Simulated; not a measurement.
GaBAs2, ordered on the zincblende lattice (Pmn2_1) with 8 atoms a cell, relaxed with r2SCAN. Space group Pmn2_1 (No. 31), orthorhombic; a = 3.668 Å, b = 7.447 Å, c = 5.218 Å in the conventional setting, 17.82 Å³ an atom. B has 4 As at 2.08–2.18 Å; As has 3 B at 2.10–2.18 Å and 1 Ga at 2.45 Å; Ga has 4 As at 2.38–2.45 Å; As has 1 B at 2.08 Å and 3 Ga at 2.38–2.43 Å.

```cif
data_structure
_symmetry_space_group_name_H-M 'Pmn2_1'
_symmetry_Int_Tables_number 31
_cell_length_a 3.6676
_cell_length_b 7.4475
_cell_length_c 5.2185
_cell_angle_alpha 90.000
_cell_angle_beta 90.000
_cell_angle_gamma 90.000
_cell_volume 142.54
loop_
_atom_site_label
_atom_site_type_symbol
_atom_site_symmetry_multiplicity
_atom_site_Wyckoff_symbol
_atom_site_fract_x
_atom_site_fract_y
_atom_site_fract_z
_atom_site_occupancy
B1 B 2 a 0.00000 0.60646 0.00747 1
As1 As 2 a 0.50000 0.59994 0.78229 1
Ga1 Ga 2 a 0.00000 0.13800 0.00006 1
As2 As 2 a 0.50000 0.15298 0.71018 1
```

4 runs of a PAW code on this cell differ in the functional (and in the settings that go with it). Levels are in eV from each run's valence top; v1 is the last filled band, c1 the first empty one.

Run A, mean stress -0.1 GPa (compression positive):
```
point     v2     v1    c1    c2
    Γ  -0.51   0.00  1.79  2.17
    X  -2.08  -2.08  2.10  2.10
    S  -3.32  -3.32  3.19  3.19
    Y  -1.00  -0.08  2.19  3.09
    Z  -1.20  -1.20  2.05  2.05
    U  -1.98  -1.98  2.33  2.33
```

Run B, mean stress 0.0 GPa (compression positive):
```
point     v2     v1    c1    c2
    Γ  -0.52   0.00  0.73  1.05
    X  -2.00  -2.00  1.10  1.10
    S  -3.19  -3.19  2.09  2.09
    Y  -0.94  -0.07  1.05  1.88
    Z  -1.13  -1.13  0.92  0.92
    U  -1.90  -1.90  1.21  1.21
```

Run C, mean stress +2.5 GPa (compression positive):
```
point     v2     v1    c1    c2
    Γ  -0.53   0.00  0.47  0.83
    X  -1.92  -1.92  0.82  0.82
    S  -3.08  -3.08  1.83  1.83
    Y  -0.93  -0.06  0.80  1.59
    Z  -1.07  -1.07  0.67  0.67
    U  -1.83  -1.83  0.89  0.89
```

Run D, mean stress 0.0 GPa (compression positive):
```
point     v2     v1    c1    c2
    Γ  -0.52   0.00  1.12  1.48
    X  -2.05  -2.05  1.43  1.43
    S  -3.29  -3.29  2.51  2.51
    Y  -0.99  -0.07  1.50  2.40
    Z  -1.18  -1.18  1.38  1.38
    U  -1.96  -1.96  1.67  1.67
```

Q: Match the runs to PBE, r2SCAN, HSE06, PBE0.

A: A is PBE0, B is r2SCAN, C is PBE, D is HSE06. In order of the gap: PBE 0.44, r2SCAN 0.69, HSE06 1.09, PBE0 1.76 eV.

Spin-unpolarised throughout. Whether this structure exists isn't addressed.

The runs are scalar-relativistic, without spin-orbit coupling.

The program warns that its thresholds are loose for a hybrid's stress.

The meshes of the hybrids are coarse, so their gaps aren't converged to the digits shown.

Wall time of the runs with 8 atoms in the input: PBE band structure, 25 s; r2SCAN single point, 32 s; PBE relaxation, 53 s; r2SCAN relaxation, 62 s; PBE0 single point, 2 min; HSE06 single point, 2.1 min. They ran on 4 threads of Arm Neoverse V2. Launch command: `dft run input.yaml --threads 4 --pin off --max-ram 6451MiB --backend cpu --events-out ev --progress --plain --runs-dir out`. The times give a sense of scale, and aren't a controlled comparison. The hosts were shared with other jobs. The program was a development build.
